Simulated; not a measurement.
All numbers below come from an electronic-structure code, DFT PBE, scalar-relativistic, plane waves, PAW. All cells share a 420 eV cutoff and Γ-centred k meshes spaced about 0.3 Å⁻¹ or finer (0.25 for metals, 2π included). Collinear spin where magnetic atoms keep a moment.

These are static total energies at zero pressure.

Compare these two cells of K₃RuW, each relaxed at this level.

A. (opposed, unequal moments up to 0.9 μB)

```
CELL_PARAMETERS angstrom
-2.32056 3.24697 6.23243
2.32056 -3.24697 6.23243
2.32056 3.24697 -6.23243
ATOMIC_POSITIONS crystal
K 0.73590 0.23590 0.50000
K 0.26410 0.76410 0.50000
K 0.50000 0.50000 0.00000
Ru 0.00000 0.50000 0.50000
W 0.00000 0.00000 0.00000
```

B. (no moments)

```
CELL_PARAMETERS angstrom
4.16406 0.00000 0.00000
-2.08203 3.60618 0.00000
0.00000 0.00000 14.05323
ATOMIC_POSITIONS crystal
K 0.33333 0.66667 0.19414
K 0.33333 0.66667 0.80587
K 0.66667 0.33333 0.50000
Ru 0.66667 0.33333 0.00000
W 0.00000 0.00000 0.00000
```

Question: Which is lower in energy, and by how much?

Answer: B is lower, by 0.43 eV/atom. A has space group Immm (No. 71), 37.6 Å³/atom and no gap on its mesh; B has space group P-6m2 (No. 187), 42.2 Å³/atom and no gap. Counting all near atoms (those within 1.25 times the shortest distance at each site; a plus sign parts nearer from farther groups; a slash parts the counts of unlike sites), A has K 1+8/2+8, Ru 2, W 2 and B has K 6+6, Ru 3, W 3. Their magnetic states differ too. The lower one is the more open, so pressure narrows the difference. Even the lower one lies +0.73 eV/atom against the reference forms of the elements (uncorrected), so neither is stable at this level. Both come from trial cells of a structure search, whose lowest cell (P1, 41.8 Å³/atom) lies 18 meV/atom below the lower of the two.

Spin–orbit coupling, which can matter for W, is left out. The magnetic state reached may not be the lowest. Trial moments fell under 0.15 μB along the way in P-6m2; another start might hold them. With atoms moved at random, B (by 18 meV/atom) fell into a lower structure. A had no clear such test and can be a saddle point. Some types were kept out of the candidates beforehand, so the set may lack a known form.

Wall time of the runs, where recorded: PBE single point (5 atoms), 20 s on one thread; PBE cell relaxation (3 runs, 5 to 10 atoms), 1.7 to 7 min each on one thread; PBE phonon run, 5.6 min on 3 threads. They ran on Intel Xeon 6975P-C (Granite Rapids). Launch command of the longest: `dft run input.yaml --threads 1 --pin off --max-ram 2560MiB --backend cpu --events-out ev --progress --plain --runs-dir out`. Each time covers all that its run computed. The hosts were shared with other jobs. The program was a development build.
